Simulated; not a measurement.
**InGaN2: the band gap up the ladder of functionals**

The task here is to estimate one member of a computed series from the others.

The runs shown are made with an electronic-structure code. PAW datasets, plane waves. (Calculated; spin-unpolarised; the phase may be known or hypothetical.)

### The cell

The cell was relaxed beforehand with r2SCAN.

It is orthorhombic, Pmn2_1 (No. 31); a = 3.348 Å, b = 5.892 Å, c = 5.409 Å in the conventional setting, 13.34 Å³ an atom. Near Ga stand 4 N at 1.93–2.00 Å; near In stand 4 N at 2.13–2.17 Å; near N stand 3 Ga at 1.98–2.00 Å and 1 In at 2.17 Å; near N stand 1 Ga at 1.93 Å and 3 In at 2.13–2.15 Å.

The structure in full:

```
CELL_PARAMETERS angstrom
3.34790 0.00000 0.00000
0.00000 5.89218 0.00000
0.00000 0.00000 5.40886
ATOMIC_POSITIONS crystal
Ga 0.00000 0.08041 0.00349
In 0.50000 0.59460 0.00274
Ga 0.50000 0.91959 0.50349
In 0.00000 0.40540 0.50274
N 0.00000 0.05906 0.63749
N 0.50000 0.60639 0.60628
N 0.50000 0.94094 0.13749
N 0.00000 0.39361 0.10628
```

The first run:

Input file input.yaml:

```yaml
crystal:
  lattice:
    - [3.347901368, 0.0, 0.0]
    - [0.0, 5.8921774002, 0.0]
    - [0.0, 0.0, 5.4088608539]
  atoms:
    - { symbol: Ga, position: [0.0, 0.080414177, 0.0034939334] }
    - { symbol: In, position: [0.5, 0.594601438, 0.0027425937] }
    - { symbol: Ga, position: [0.5, 0.919585823, 0.5034939334] }
    - { symbol: In, position: [0.0, 0.405398562, 0.5027425937] }
    - { symbol: "N", position: [0.0, 0.0590597347, 0.6374851438] }
    - { symbol: "N", position: [0.5, 0.6063874225, 0.606278329] }
    - { symbol: "N", position: [0.5, 0.9409402653, 0.1374851438] }
    - { symbol: "N", position: [0.0, 0.3936125775, 0.106278329] }
kpoints:
  mp_grid: { grid: [8, 4, 6] }
  band_path:
    path:
      - [[0.0, 0.0, 0.0], [0.5, 0.0, 0.0], [0.5, 0.5, 0.0], [0.0, 0.5, 0.0], [0.0, 0.0, 0.0], [0.0, 0.0, 0.5], [0.5, 0.0, 0.5], [0.5, 0.5, 0.5], [0.0, 0.5, 0.5], [0.0, 0.0, 0.5]]
      - [[0.5, 0.0, 0.0], [0.5, 0.0, 0.5]]
      - [[0.0, 0.5, 0.0], [0.0, 0.5, 0.5]]
      - [[0.5, 0.5, 0.0], [0.5, 0.5, 0.5]]
    npoints: 10
hamiltonian:
  xc: pbe
scf:
  occupations: { method: fermi_dirac, width: 0.02 }
  n_extra_bands: 6
output:
  forces: true
  stress: true
  eigenvalues: true
  write_density: true
  write_potential: true
  elf: true
  volumetric_format: npy
```

The run is started by

```
> dft run input.yaml --threads 4 --pin off --max-ram 6451MiB --backend cpu --events-out ev --progress --plain --runs-dir out
```

Steps of the session up to this table: Band structure with PBE; r2SCAN at the same geometry; Single point with HSE06; PBE+SOC at the same geometry; Single point with PBE0.

One of the session's tables, all rows but one given; the rest of the session is left out.

```
  level  gap (eV)
    PBE      0.46
 r2SCAN      0.78
  HSE06         ?
PBE+SOC      0.46
   PBE0      2.20
```

Q: Estimate the row for HSE06 from the others.

As computed: gap (eV): 1.54. In the column «gap (eV)» it lies between r2SCAN (0.78) and PBE0 (2.20).

Meshes: PBE 8×4×6, r2SCAN 8×4×6, HSE06 4×4×4, PBE+SOC 8×4×6, PBE0 4×4×4

The gap runs from 0.46 eV (PBE) to 2.20 eV (PBE0). PBE reaches 30 % of the HSE06 value, and r2SCAN 51 %. PBE0 lies 0.66 eV above HSE06, which differs from it by screening the long-range exchange.

To keep in mind: Warnings in the runs' records: stress exchange threshold loose, stress scf threshold loose.

Timing: 5 timed runs behind this (inputs of 8 atoms) needed 18 s to 2.6 min of wall time each (median 73 s), on 4 threads of Arm Neoverse V1. For example: PBE band structure, 18 s; r2SCAN single point, 22 s; HSE06 single point, 2.4 min; PBE0 single point, 2.6 min. This isn't a like-for-like benchmark. The hosts were shared, so the times are rough. The program was a development build.
